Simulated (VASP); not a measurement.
Crystal: TmS.

```
CELL_PARAMETERS angstrom
0.00000 2.89907 2.89907
2.89907 0.00000 2.89907
2.89907 2.89907 0.00000
ATOMIC_POSITIONS crystal
Tm 0.50000 0.50000 0.50000
S 0.00000 0.00000 0.00000
```

The cell comes from a database or a generator and needn't be the stable form of this composition.

| Item | Value |
| --- | --- |
| Program | VASP 6.6.1 |
| Task | relaxation of cell and atoms |
| Functional | PBE |
| Dispersion | D4 |
| Potentials or basis | VASP PAW PBE potentials, release 64 (Tm, S) |
| Cutoff | 600 eV |
| k mesh | 6 × 6 × 6 |
| Occupations | fermi-dirac, width 0.05 eV |
| Spin | collinear spin, ferromagnetic start |
| Starting moments | [2.0, 0.0] μB |

At the start: pressure -7.9 GPa; volume 24.37 Å³/atom.

Problem. How do energy, volume and symmetry change on relaxing?

Solution. Over 24 steps the energy falls by 98.1 meV/atom and the volume is 20.85 Å³/atom (-14.4 %); space group Fm-3m (No. 225, to 0.05 Å); moment 1.14 μB per cell.

The path:
| step | energy change (eV) | largest force (eV/Å) | pressure (GPa) | volume (Å³) |
| --- | --- | --- | --- | --- |
| 1 | 0.0000 | 0.0000 | -7.90 | 48.73 |
| 2 | -0.1913 | 0.0000 | 1.74 | 40.74 |
| 3 | -0.1963 | 0.0000 | 0.43 | 41.71 |
| 4 | -0.1958 | 0.0000 | -0.59 | 42.00 |
| 5 | -0.1962 | 0.0000 | 0.27 | 41.84 |
| 6 | -0.1957 | 0.0000 | -0.55 | 42.05 |
| 7 | -0.1961 | 0.0000 | -0.24 | 41.91 |
| 8 | -0.1961 | 0.0000 | -0.39 | 41.88 |
| 9 | -0.1962 | 0.0000 | -0.10 | 41.86 |
| 10 | -0.1962 | 0.0000 | -0.33 | 41.85 |
| 11 | -0.1962 | 0.0000 | -0.40 | 41.85 |
| 12 | -0.1962 | 0.0000 | -0.23 | 41.84 |
| 13 | -0.1962 | 0.0000 | -0.26 | 41.84 |
| 14 | -0.1962 | 0.0000 | -0.26 | 41.84 |
| 15 | -0.1962 | 0.0000 | -0.26 | 41.84 |
| 16 | -0.1962 | 0.0000 | -0.26 | 41.84 |
| 17 | -0.1962 | 0.0000 | -0.44 | 41.84 |
| 18 | -0.1962 | 0.0000 | -0.41 | 41.84 |
| 19 | -0.1962 | 0.0000 | -0.33 | 41.84 |
| 20 | -0.1962 | 0.0000 | -0.29 | 41.84 |
| 21 | -0.1962 | 0.0000 | -0.26 | 41.84 |
| 22 | -0.1962 | 0.0000 | -0.25 | 41.84 |
| 23 | -0.1962 | 0.0000 | -0.22 | 41.84 |
| 24 | -0.1963 | 0.0000 | 0.06 | 41.70 |

Final structure:
```xyz
2
Lattice="0.0000 2.7524 2.7524 2.7524 0.0000 2.7524 2.7524 2.7524 0.0000" Properties=species:S:1:pos:R:3 pbc="T T T"
Tm    2.7524    2.7524    2.7524
S     0.0000    0.0000    0.0000
```

Caveat: the magnetic or orbital state may not be the lowest; without U or exact exchange the f levels are misplaced, which can close gaps and shift moments and volumes; pairwise dispersion overbinds metals, which lowers pressure and volume.

Timing: the PBE+D4 cell relaxation behind this (2 atoms in its input) took 25 min of wall time on one MPI rank of Intel Xeon Platinum 8375C (Ice Lake). Launch command: `mpirun -np 1 vasp_std > vasp.out`. The host was shared with other jobs.
